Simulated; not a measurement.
The calculation used DFT PBE, scalar-relativistic, plane waves, PAW. Settings: cutoff 420 eV, Γ-centred meshes spaced at most about 0.3 Å⁻¹, and about 0.25 Å⁻¹ or finer for metals (2π included), Gaussian smearing. No spin polarisation.

Temperature and zero-point effects are left out.

Compare these two cells of Na2Li2ZrP2, each relaxed at this level.

A. Space group I4/mmm (No. 139), tetragonal, a = 5.309 Å, c = 10.030 Å. Na has 1 Na at 2.69 Å, 4 Li at 2.90 Å, 4 P at 2.98 Å and 1 Zr at 3.67 Å; Li is surrounded by 2 P at 2.51 Å and 4 Na at 2.90 Å; around Zr lie 4 P at 2.65 Å, 8 Li at 3.65 Å and 2 Na at 3.67 Å; P is surrounded by 2 Li at 2.51 Å, 2 Zr at 2.65 Å and 4 Na at 2.98 Å.

B. Space group I4/mmm (No. 139), tetragonal, a = 5.159 Å, c = 11.683 Å. Around Na lie 2 P at 2.92 Å, 4 Li at 3.14 Å and 4 Na at 3.65 Å; Li is surrounded by 1 Li at 2.26 Å, 4 P at 2.82 Å and 4 Na at 3.14 Å; around Zr lie 4 P at 2.58 Å; P is surrounded by 2 Zr at 2.58 Å, 4 Li at 2.82 Å and 2 Na at 2.92 Å.

Task: Which placement of the atoms is lower in energy, and by how much?

Result: A is lower, by 17 meV/atom. The two share one framework of sites and differ in which element sits where. A has space group I4/mmm (No. 139), 20.2 Å³/atom and no gap on its mesh; B has space group I4/mmm (No. 139), 22.2 Å³/atom and no gap. Counting Li, Na or Zr atoms around P (for each partner element, those within 1.25 times its shortest distance or 1.15 times the sum of covalent radii, where it is the nearest in units of that sum or under 1.3; a plus sign parts groups by distance over the sum of covalent radii), A and B both have P 2+6. The denser one is the lower, and pressure would at first widen the difference. Both come from invented guesses. The lowest form computed isn't among them: it has space group R-3m (No. 166), 20.7 Å³/atom and lies 289 meV/atom below the best shown.

The k mesh leaves some 4 meV/atom of noise in the energy of each metallic cell.
